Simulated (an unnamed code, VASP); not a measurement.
Two plane-wave programs on CuO

INCAR

```
PREC = Accurate
ENCUT = 520
EDIFF = 1E-6
ISMEAR = -1
SIGMA = 0.05
LREAL = F
LASPH = T
NELM = 80
ALGO = Normal
ISIF = 2
LWAVE = F
LCHARG = F
GGA = PE
NBANDS = 16
```

The input KPOINTS:

```
regular mesh
0
Gamma
  10 10 10
```

POSCAR

```
CuO
1.0
    2.5694554113      0.0000000000      0.0000000000
    0.0000000000      2.5694554113      0.0000000000
    0.0000000000      0.0000000000      2.5694554113
Cu O
1 1
Direct
    0.0000000000      0.0000000000      0.0000000000
    0.5000000000      0.5000000000      0.5000000000
```

input.yaml

```yaml
crystal:
  lattice:
    - [2.5694554113, 0.0, 0.0]
    - [0.0, 2.5694554113, 0.0]
    - [0.0, 0.0, 2.5694554113]
  atoms:
    - { symbol: Cu, position: [0.0, 0.0, 0.0] }
    - { symbol: O, position: [0.5, 0.5, 0.5] }
hamiltonian:
  xc: pbe
  pseudopotentials: { kind: paw }
kpoints:
  mp_grid: { grid: [10, 10, 10] }
scf:
  occupations: { method: fermi_dirac, width: 0.05 }
output:
  forces: true
  stress: true
  eigenvalues: true
```

Measurements of this composition are mostly on another form, of space group No. 15.

Alike in both runs: task single point; functional PBE; k mesh 10 × 10 × 10; occupations fermi-dirac, width 0.05 eV; no spin polarisation.

|  | VASP | unnamed code |
| --- | --- | --- |
| version | VASP 6.6.1 | unnamed code |
| potentials or method | VASP PAW PBE potentials, release 64 (Cu, O) | unnamed-code PAW |
| plane-wave cutoff (eV) | 520 | 420 |
| valence electrons in the cell | 17 | 25 |

VASP gave:

| Item | Value |
| --- | --- |
| gap on the k mesh at the Fermi level (eV) | none |
| pressure (GPa) | 16.0 |

**Question.** Estimate the unnamed code's values.

**Answer.** gap on the k mesh at the Fermi level (eV): none; pressure (GPa): 15.8.

A gap of «none» marks a metal or a gap that the smearing closes. The functional is the same, so the differences come from potentials, cutoffs and numerics. The two sets of potentials don't hold the same shells in valence.

Caveats: an odd number of electrons without spin polarisation forces a metal; a magnetic or distorted state may lie lower; the run has no spin polarisation; semilocal functionals often make such compounds metallic where correlation or magnetic order opens a gap, which also shifts bond lengths; so large a pressure means that the cell lies far from this level's equilibrium, or that cutoff or potentials fall short (VASP); the pressure holds a Pulay correction of +0.8 GPa for the finite cutoff (unnamed code).

Cost of the runs:

- unnamed code: 1.6 s of wall time on 2 threads of an AMD EPYC (Zen 3), started by `dft run input.yaml --threads 2 --pin off --max-ram 5632MiB --backend cpu --events-out ev --progress --plain --runs-dir out`.

Each run was timed once on a host shared with other jobs, which can slow it. A time includes anything else that the run computed. The unnamed code was a development build. These times show the scale of the cost.
